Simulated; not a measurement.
# Is this Zn₄Se₃S stable against decomposition?

All numbers below come from an electronic-structure code, DFT PBE, scalar-relativistic, plane waves, PAW. Settings: cutoff 420 eV, Γ-centred meshes spaced at most about 0.3 Å⁻¹ (2π included), Gaussian smearing. No spin polarisation.

Formation energies are uncorrected and refer to the elements' standard structures at the same level.

Temperature and zero-point effects are left out. The reference forms of S and Se are held partly by dispersion forces, which this level lacks.

The competitors are the elements and 6 reference phases of this chemical system (from databases or known types: Zn2SeS, ZnS, ZnS2, ZnS3, ZnSe, ZnSe2), relaxed at the same level; other known phases may be missing.

The candidate was reached from: Se and S ordered on zinc blende sites.

```cif
data_structure
_symmetry_space_group_name_H-M 'P 1'
_symmetry_Int_Tables_number 1
_cell_length_a 4.0031
_cell_length_b 4.0031
_cell_length_c 11.3162
_cell_angle_alpha 90.000
_cell_angle_beta 90.000
_cell_angle_gamma 90.000
_cell_volume 181.34
loop_
_atom_site_label
_atom_site_type_symbol
_atom_site_fract_x
_atom_site_fract_y
_atom_site_fract_z
_atom_site_occupancy
Zn1 Zn 0.50000 0.00000 0.88484 1
Zn2 Zn 0.00000 0.50000 0.11516 1
Zn3 Zn 0.50000 0.00000 0.37156 1
Zn4 Zn 0.00000 0.50000 0.62843 1
Se1 Se 0.50000 0.50000 0.24342 1
Se2 Se 0.00000 0.00000 0.50000 1
Se3 Se 0.50000 0.50000 0.75658 1
S1 S 0.00000 0.00000 0.00000 1
```

The lowest competing mixture at this composition:

```csv
phase,space group,source,share of atoms,ΔE_f (eV/atom)
ZnS,F-43m (No. 216),COD,0.2500,-0.822
ZnSe,F-43m (No. 216),Materials Project,0.7500,-0.713
```

Problem. What are the hull's energy here, the candidate's formation energy and its margin?

Solution. The hull lies at -0.740 eV/atom, the weighted sum of the last column. The candidate has -0.734 eV/atom, which is 6 meV/atom above it (7 meV/atom from unrounded values). The candidate matches no cell in the subsets of the Crystallography Open Database and the Materials Project at hand. Such a margin is small enough for a metastable phase. Whether it is a true minimum wasn't tested by phonons.
